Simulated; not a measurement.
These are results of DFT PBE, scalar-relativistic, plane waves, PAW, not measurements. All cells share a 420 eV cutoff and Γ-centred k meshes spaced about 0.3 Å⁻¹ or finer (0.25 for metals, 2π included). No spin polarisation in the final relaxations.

All energies are static (0 K, no zero-point motion). All come from trial cells, and lower structures may exist.

Question: These unrelaxed guesses for Hf4Cl3 are each relaxed within their symmetry. Order them by the energy at which they end, lowest first.
A.

```
Hf Cl
1.0
     3.36000    0.00000    0.00000
    -1.68000    2.90985    0.00000
     0.00000    0.00000   15.20000
Hf Cl
4 3
Cartesian
  0.0000 0.0000 10.9440
  0.0000 0.0000 4.2560
  1.6800 0.9699 13.4520
  0.0000 1.9399 1.7480
  0.0000 1.9399 9.1960
  1.6800 0.9699 6.0040
  0.0000 0.0000 0.0000
```

B.

```
Hf Cl
1.0
     3.32000    0.00000    0.00000
    -1.66000    2.87520    0.00000
     0.00000    0.00000   32.00000
Hf Cl
8 6
Direct
  0.66667 0.33333 0.11700
  0.33333 0.66667 0.88300
  0.33333 0.66667 0.03900
  0.66667 0.33333 0.96100
  0.33333 0.66667 0.68000
  0.00000 0.00000 0.60200
  0.66667 0.33333 0.32000
  0.00000 0.00000 0.39800
  0.00000 0.00000 0.17200
  0.00000 0.00000 0.82800
  0.66667 0.33333 0.73400
  0.66667 0.33333 0.54700
  0.33333 0.66667 0.26600
  0.33333 0.66667 0.45300
```

C.

```
Hf Cl
1.0
     3.32000    0.00000    0.00000
    -1.66000    2.87520    0.00000
     0.00000    0.00000   32.00000
Hf Cl
8 6
Direct
  0.33333 0.66667 0.75800
  0.33333 0.66667 0.60200
  0.00000 0.00000 0.68000
  0.66667 0.33333 0.24200
  0.66667 0.33333 0.39800
  0.00000 0.00000 0.32000
  0.66667 0.33333 0.96100
  0.33333 0.66667 0.03900
  0.66667 0.33333 0.81250
  0.66667 0.33333 0.54700
  0.33333 0.66667 0.18750
  0.33333 0.66667 0.45300
  0.00000 0.00000 0.90600
  0.00000 0.00000 0.09400
```

Answer: B (ends in P-3m1, 0 meV/atom), C (ends in P-3m1, 11 meV/atom), A (ends in P-3m1, 182 meV/atom).

For metals, differences of a few meV/atom aren't resolved. No dispersion correction is applied, so the spacing and binding between layers, chains or molecules are poorly described (P-3m1 at 24.4 Å³/atom, P-3m1 at 24.2 Å³/atom, P-3m1 at 23.0 Å³/atom), and this can change margins and order among such cells. Spin–orbit coupling, which can matter for Hf, is left out. In P-3m1 at 23.0 Å³/atom an odd number of electrons in the primitive cell allows no gap without spin; a larger cell or a magnetic state could open one. A magnetic state wasn't ruled out in cells without spin, among them P-3m1 at 23.0 Å³/atom. Cells relaxed within their symmetry can be saddle points. Some candidate types were left out of the draw beforehand, so a known form may be missing.

Run times: 6 of the runs behind this (PBE cell relaxation; inputs of 7 to 14 atoms) took 56 s to 11 min of wall time each (median 5.1 min), on one thread of Intel Xeon at 2.7 GHz. Launch command: `dft run input.yaml --threads 1 --pin off --max-ram 2560MiB --backend cpu --events-out ev --progress --plain --runs-dir out`. The hosts were shared with other jobs. The program was a development build.
